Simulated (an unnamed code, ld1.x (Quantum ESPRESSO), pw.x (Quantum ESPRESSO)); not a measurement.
Equation-of-state test of one RRKJ potential (S (Z = 16))

```
Element                 : S
Generator               : ld1.x (Quantum ESPRESSO) 7.5
Type                    : norm-conserving RRKJ (Kleinman–Bylander form)
Functional              : LDA (PW92)
Relativity              : scalar-relativistic
Frozen core             : [Ne]
Valence charge          : 6
Reference configuration : 3s1.75 3p4.25
Partial waves           : 3s (bound): rc 1.25 bohr; 3p (bound): rc 1.65 bohr; 3d channel at 0.3 Ry: rc 1.60 bohr
Local potential         : all-electron potential smoothed inside 0.95 bohr (lloc = -1)
Core correction         : a·sin(br)/r model core inside 1.20 bohr
```

Atomic tests: cutoffs needed: 35 Ry and 50 Ry (the cutoffs (Ry, on a coarse ladder) from which the occupation-weighted sum of valence levels, in a spherical-Bessel basis at the reference potential, stays within 10 and 1 mRy of its value at 400 Ry); ghost test: no extra level below or beside the all-electron valence levels (s, p, d, f tested) (spherical-Bessel basis up to 400 Ry, 20 bohr box); largest excitation error: +483 meV (all-electron minus pseudo) for 3s2 3p0, out of 7 test configurations.

Crystal test: bcc S in pw.x 7.5, no spin, 15³ k-points, Fermi–Dirac smearing 0.01 Ry, cutoffs 60/240 Ry. The reference is all-electron LAPW (unnamed code) with the same functional, mesh and smearing; V0 and B0 come from Birch–Murnaghan fits to the pressures at five volumes. Errors are pseudo minus all-electron; Δ is the rms difference of the E(V) curves that follow from these fits, minima aligned, over ±6 % about the mean V0. Mesh and smearing are coarse, so the numbers serve the comparison and aren't converged zero-temperature values; the lattice is a test structure that the element need not adopt.

All-electron: a0 = 3.088 Å (V0 = 14.72 Å³/atom), B0 = 102.5 GPa.

Task: How far does the potential miss the all-electron equation of state?

Result: mean pressure error (GPa): -0.89; a0 (Å): 3.079; a0 error (%): -0.28; B0 error (%): +1.1; Δ (meV/atom): 2.8. The logarithmic derivative shows an extra or strongly shifted pseudo pole above the reference energy (s near 0.66 Ry).

```csv
V (Å³/atom),P all-electron (GPa),P pseudo (GPa)
13.845,7.09,6.06
14.210,3.86,2.91
14.574,1.02,0.13
14.938,-1.49,-2.32
15.303,-3.70,-4.47
```

Task: At the middle volume, how do free energy and pressure move when the wave cutoff is lowered (ecutrho kept at four times it)?

Result:

| cutoff (Ry) | shift of F (meV/atom) | shift of P (GPa) |
| --- | --- | --- |
| 27 | +298.9 | -6.46 |
| 36 | +79.9 | -2.91 |
| 48 | +9.5 | -0.62 |

The run at the middle volume (120 k-points, 5 iterations) took about 7.5 s on one core of a shared host (Neoverse-V1, 32 threads, 247 GiB, load 12).
